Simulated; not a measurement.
## ZrSnO4 (cubic fluorite sites, P4/mmm): the band gap by level of theory

All numbers come from an electronic-structure code. The cell comes from a prototype generator: it can be a known phase or a hypothetical one. No magnetic order is allowed.

The cell is a 6-atom cell of ZrSnO4 built on the cubic fluorite structure (relaxed group P4/mmm); cell and atoms were relaxed with r2SCAN. The symmetry is P4/mmm (No. 123, tetragonal); a = 3.595 Å, c = 5.086 Å in the conventional setting, 10.96 Å³ an atom. Around Sn lie 8 O at 2.20 Å; around O lie 2 Sn at 2.20 Å and 2 Zr at 2.21 Å; around Zr lie 8 O at 2.21 Å.

```
Sn O Zr
1.0
     3.59533    0.00000    0.00000
     0.00000    3.59533    0.00000
     0.00000    0.00000    5.08644
Sn O Zr
1 4 1
Direct
  0.00000 0.00000 0.00000
  0.00000 0.50000 0.75178
  0.00000 0.50000 0.24822
  0.50000 0.00000 0.24822
  0.50000 0.00000 0.75178
  0.50000 0.50000 0.50000
```

Relaxed lattice by functional, symmetry kept:
```csv
functional,k mesh,a (Å),c (Å),volume (Å³/atom)
PBE,8×8×6,3.632,5.135,11.29
r2SCAN,6×6×4,3.595,5.086,10.96
PBEsol,6×6×4,3.593,5.081,10.93
```

Gaps on the r2SCAN cell, each the least over its mesh and the special points:
```
  level  k mesh  gap (eV)      kind  edges  least direct gap (eV)
    PBE   8×8×6      0.82  indirect  A → Γ                   0.92
PBE+SOC   8×8×6      0.83  indirect  A → Γ                   0.93
 r2SCAN   8×8×6      1.33  indirect  A → Γ                   1.45
  HSE06   4×4×4      2.19  indirect  A → Γ                   2.35
   PBE0   4×4×4      2.91  indirect  A → Γ                   3.07
```
PBE, PBE+SOC: smearing of 0.02 eV; the others have fixed occupations.
Wave cutoffs: 420 eV, 500 eV (r2SCAN).

With HSE06 the valence top lies at A and the conduction bottom at Γ, 2.19 eV higher; the smallest vertical gap, at Γ, is 2.35 eV. Spin-orbit coupling changes the PBE gap by 0.00 eV, to 0.83 eV.

r2SCAN covers 37 % of the step from PBE to HSE06, while HSE06 needs about 9 times r2SCAN's cost (on a coarser mesh). Spin-orbit coupling moves the least or the direct gap by up to 0.01 eV, so it can be left out where a tenth of an eV counts. Among these functionals the gap stays indirect.

On the PBEsol cell (a = 3.593 Å, c = 5.081 Å), with PBEsol: One optical level at Γ is imaginary (368i cm⁻¹, printed negative): the cell isn't a minimum and would distort. The program warns that the force constants, and all that is formed from them, aren't settled on this k mesh. The clamped-ion dielectric constant comes out as 5.80 along x and y, 6.31 along z. Born charges, averaged over directions: Sn +4.71, O -2.63, Zr +5.80 e.

Only the levels marked +SOC include spin-orbit coupling.

The meshes of the hybrids are coarse, so their gaps aren't converged to the digits shown.

Run times: 9 timed runs behind this took 2 to 43 s of wall time each (median 9.9 s), on 4 threads of Intel Xeon Platinum 8488C (Sapphire Rapids). Among them: PBE band structure (6 atoms), 2 s; r2SCAN single point (6 atoms), 3 s; r2SCAN relaxation (6 atoms), 7.9 s; PBE relaxation (6 atoms), 12 s; HSE06 single point (6 atoms), 28 s; PBEsol phonon run, 43 s. Launch command: `dft run input.yaml --threads 4 --pin off --max-ram 6451MiB --backend cpu --events-out ev --progress --plain --runs-dir out`. Each time covers all that its run computed. The hosts were shared with other jobs. The program was a development build.
